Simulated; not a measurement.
Theory: DFT PBE, scalar-relativistic, plane waves, PAW. All cells share a 420 eV cutoff and Γ-centred k meshes spaced about 0.3 Å⁻¹ or finer (0.25 for metals, 2π included). No spin polarisation.

These relaxed cells of NbAl2N3 both derive from the rock-salt structure, more or less distorted, and differ in how Al and Nb are arranged on its sites.

Cell 1.

```xyz
6
Lattice="2.9038 0.0000 0.0000 -1.4519 2.5148 0.0000 0.0000 0.0000 7.5901" Properties=species:S:1:pos:R:3 pbc="T T T"
Al    1.4519    0.8383    4.9725
Al    0.0000    1.6765    2.6176
Nb    0.0000    0.0000    0.0000
N     1.4519    0.8383    1.4876
N     0.0000    1.6765    6.1025
N     0.0000    0.0000    3.7951
```

Cell 2.

```xyz
6
Lattice="-1.4461 2.1267 4.5995 1.4461 -2.1267 4.5995 1.4461 2.1267 -4.5995" Properties=species:S:1:pos:R:3 pbc="T T T"
Al    0.0000    0.0000    6.1580
Al    0.0000    0.0000    3.0409
Nb    0.0000    0.0000    0.0000
N     0.0000    2.1267    2.8932
N     1.4461    0.0000    1.7063
N     0.0000    2.1267    0.0000
```

**Question.** Which of the two orders is favoured, and by what margin per atom?

**Answer.** Cell 1 (P-3m1) is lower; cell 2 (Immm) lies 166 meV/atom higher. Cell 1, 9.2 Å³/atom, no gap on its mesh: around Al lie 6 N at 2.02–2.05 Å, 9 Al at 2.89–2.90 Å and 3 Nb at 3.11 Å; around Nb lie 6 N at 2.24 Å, 6 Nb at 2.90 Å and 6 Al at 3.11 Å; around N on a site of symmetry 3m lie 3 Al at 2.02 Å and 3 Nb at 2.24 Å; around N on a site of symmetry -3m lie 6 Al at 2.05 Å. Cell 2, 9.4 Å³/atom, no gap on its mesh: around Al lie 2 N at 1.97 Å, 4 N at 2.13 Å, 7 Al at 2.89–3.12 Å and 5 Nb at 3.01–3.04 Å; Nb is surrounded by 6 N at 2.13–2.24 Å, 2 Nb at 2.89 Å and 10 Al at 3.01–3.04 Å; around N on a site of symmetry mm2 lie 2 Al at 1.97 Å, 2 Al at 2.13 Å and 2 Nb at 2.24 Å; N on a site of symmetry mmm is surrounded by 4 Al at 2.13 Å and 2 Nb at 2.13 Å.

With atoms moved at random, cell 1 came back. Cell 2 had no clear such test and can be a saddle point. Other orderings may lie lower.

Wall-clock times, where recorded: PBE cell relaxation (2 runs, 6 atoms), 26 s to 4.2 min each on one thread; PBE phonon run, 7.6 min on 3 threads. They ran on AMD EPYC (Zen 3). Launch command of the longest: `dft run input.yaml --threads 3 --pin off --max-ram 7680MiB --backend cpu --events-out ev --progress --plain --runs-dir out`. Each time covers all that its run computed. The hosts were shared, and the program was a development build.
